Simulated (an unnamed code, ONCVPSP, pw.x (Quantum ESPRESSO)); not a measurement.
**Equation-of-state test of one ONCV potential (H (Z = 1))**

* Element: hydrogen (H)
* Generator: ONCVPSP 4.0.1.1 (patched build)
* Type: optimised norm-conserving Vanderbilt (ONCV)
* Functional: LDA (Perdew-Wang 92)
* Relativity: scalar-relativistic
* Frozen core: none
* Valence charge: 1
* Reference configuration: 1s1
* Partial waves: 1s: rc 1.40 bohr, ncon 5, nbas 8, qcut 4.8 1/bohr, 1 projector; p scattering state at 0.31 Ha: rc 1.20 bohr, ncon 4, nbas 8, qcut 6.3 1/bohr, 2 projectors, debl 1.1 Ha
* Local potential: polynomial inside 1.10 bohr (lpopt 3, dvloc0 3 Ha)
* Core correction: none

Atomic tests: cutoffs needed: 12 Ha and 62 Ha (the cutoffs (Ha) at which the residual kinetic energy of the hardest occupied pseudo-wave falls to 1 and 0.1 mHa per electron); ghost test: no bound ghost flagged; no localised positive-energy state flagged.

Crystal test: bcc H in pw.x 7.5, no spin, 18³ k-points, Fermi–Dirac smearing 0.01 Ry, cutoffs 145/580 Ry. The reference is all-electron LAPW (unnamed code) with the same functional, mesh and smearing; V0 and B0 come from Birch–Murnaghan fits to the pressures at five volumes. Errors are pseudo minus all-electron; Δ is the rms difference of the E(V) curves that follow from these fits, minima aligned, over ±6 % about the mean V0. Mesh and smearing are coarse, so the numbers serve the comparison and aren't converged zero-temperature values; the lattice is a test structure that the element need not adopt.

```tsv
V (Å³/atom)	P all-electron (GPa)	P pseudo (GPa)
2.825	3.54	5.95
2.900	0.40	2.62
2.974	-2.42	-0.37
3.048	-4.95	-3.06
3.123	-7.22	-5.48
```

All-electron: a0 = 1.799 Å (V0 = 2.91 Å³/atom), B0 = 114.6 GPa.

Pseudopotential: mean pressure error (GPa): +2.06; a0 (Å): 1.810; a0 error (%): +0.62; B0 error (%): +0.0; Δ (meV/atom): 1.4. This is a poor potential for the solid.

Question: At the middle volume, how do free energy and pressure move when the wave cutoff is lowered (ecutrho kept at four times it)?

Answer:

| cutoff (Ry) | shift of F (meV/atom) | shift of P (GPa) |
| --- | --- | --- |
| 65 | +6.1 | -0.01 |
| 87 | +5.0 | +0.41 |
| 116 | +3.0 | -0.10 |

Input at the middle volume:

```
&control
  calculation='scf', prefix='x', pseudo_dir='./', outdir='./tmp', tstress=.true., disk_io='none'
/
&system
  ibrav=0, nat=1, ntyp=1, ecutwfc=145, ecutrho=580, nbnd=7,
  occupations='smearing', smearing='fd', degauss=0.01
/
&electrons
  conv_thr=1e-09, mixing_beta=0.4, electron_maxstep=70
/
ATOMIC_SPECIES
H 1.0 H.UPF
CELL_PARAMETERS angstrom
  -0.90592795 0.90592795 0.90592795
  0.90592795 -0.90592795 0.90592795
  0.90592795 0.90592795 -0.90592795
ATOMIC_POSITIONS crystal
H 0.0000 0.0000 0.0000
K_POINTS automatic
18 18 18 0 0 0
```

```bash
pw.x < H.scf.in > H.scf.out
```

Lines of the output:

```
Message from routine setup:
     using ibrav=0 with symmetry is DISCOURAGED, use correct ibrav instead
     lattice parameter (alat)  =       2.9652  a.u.
     unit-cell volume          =      20.0695 (a.u.)^3
     number of electrons       =         1.00
     number of Kohn-Sham states=            7
     kinetic-energy cutoff     =     145.0000  Ry
     charge density cutoff     =     580.0000  Ry
     scf convergence threshold =      1.0E-09
     Exchange-correlation= SLA  PW   NOGX NOGC
     number of k points=   195  Fermi-Dirac smearing, width (Ry)=  0.0100
     iteration #  1     ecut=   145.00 Ry     beta= 0.40
     total energy              =      -1.06867774 Ry
     estimated scf accuracy    <       0.00002373 Ry
     iteration #  2     ecut=   145.00 Ry     beta= 0.40
     total energy              =      -1.06867836 Ry
     estimated scf accuracy    <       0.00000860 Ry
     iteration #  3     ecut=   145.00 Ry     beta= 0.40
     the Fermi energy is     3.8470 ev
!    total energy              =      -1.06867837 Ry
     estimated scf accuracy    <          8.2E-11 Ry
     smearing contrib. (-TS)   =      -0.00043327 Ry
     The total energy is F=E-TS. E is the sum of the following terms:
     one-electron contribution =       0.63874034 Ry
     hartree contribution      =       0.01584238 Ry
     xc contribution           =      -0.65994009 Ry
     ewald contribution        =      -1.06288773 Ry
     convergence has been achieved in   3 iterations
          total   stress  (Ry/bohr**3)                   (kbar)     P=       -3.73
     Message from routine punch:
     Nothing written, as per user request (disk_io='none')
```

The run at the middle volume (195 k-points, 3 iterations) took about 9.7 s on one core of a shared host (Neoverse-N1, 64 threads, 124 GiB, load 56).
